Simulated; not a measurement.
Method: PBE, with U_eff = 2.64 eV on Rh d (all-electron-ortho-atomic projectors), spin-orbit coupling; PAW, plane waves to 420 eV, 4×4×6 Γ-centred mesh, fermi-dirac occupations (width 0.0113 eV), atoms fixed.

Computed maps in the lattice plane spanned by a (left to right, 4.66 Å, 14 points from zero) and b (bottom to top, 4.66 Å, 14 points from zero), 90° apart, at height 0.000 along c. The fields are smooth PAW ones with compensation charges, not the true ones near nuclei.

Valence density. Digits on a logarithmic scale: 0 up to 0.03 e/Å³, each further digit a factor of 1.6, 9 from 1.3 e/Å³ up:
```
99974211345799
99853223678789
77542235899977
44322236999985
22222246999974
11233445799863
01356655566531
13689975443321
24799996422222
45899996322234
77799985322457
99878763223589
99975431124799
99974210124799
```

Task: The cell is RhO2. Which atoms lie within 0.2 Å of this plane, and where (fractions of a and b)?

Result: Rh at (0.00, 0.00), O at (0.30, 0.30), O at (0.70, 0.70). The whole cell:
```
Rh O
1.0
     4.65952    0.00000    0.00000
     0.00000    4.65952    0.00000
     0.00000    0.00000    3.06294
Rh O
2 4
Direct
  0.00000 0.00000 0.00000
  0.50000 0.50000 0.50000
  0.30400 0.30400 0.00000
  0.69600 0.69600 0.00000
  0.80400 0.19600 0.50000
  0.19600 0.80400 0.50000
```

The state carries no moments; the state need not be the lowest.

Origin: a known structure type with other elements, at an estimated volume, so it need not be a known compound. Caveats: started without moments under time reversal, so no moment could form; the k mesh is coarse if the cell is a metal.

The run behind this (6 atoms in its input) took 72 s of wall time on 2 threads (processor not recorded). The program was a development build.
